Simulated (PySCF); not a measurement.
The system is COH2, in a box.

```
CELL_PARAMETERS angstrom
11.00000 0.00000 0.00000
0.00000 11.00000 0.00000
0.00000 0.00000 11.00000
ATOMIC_POSITIONS crystal
C 0.49424 0.52635 0.50230
O 0.55740 0.57605 0.57545
H 0.44496 0.57744 0.43074
H 0.48137 0.42638 0.50192
```

Base run:

| Quantity | Value |
| --- | --- |
| Program | PySCF 2.14.0 |
| Functional | HSE06 |
| Dispersion | D3 |
| Potentials or basis | pob-tzvp-rev2 (all-electron) |
| k mesh | 1 × 1 × 1 |
| Occupations | fixed |
| Spin | no spin polarisation |

Its results: gap between the frontier levels 5.95 eV.

Task: After a change of settings the same cell gave: gap between the frontier levels 3.81 eV. Which change was it?
A. functional from HSE06 to revTPSS; dispersion from D3 to D3(OP)
B. functional from HSE06 to BP86
C. functional from HSE06 to r2SCAN; dispersion from D3 to none

Result: B.

Caveats: this is a molecule in a periodic box at the Γ point, so its band gap is the HOMO-LUMO gap; the basis of atomic orbitals isn't converged, which shifts pressures, moduli and gaps; this program's HSE differs a little from the usual definition (some runs).

Time and hardware: 5 timed runs behind this (inputs of 4 atoms) needed 4.8 to 10 s of wall time each (median 5.9 s), on 2 threads of Intel Xeon at 2.7 GHz. The hosts were shared with other jobs.
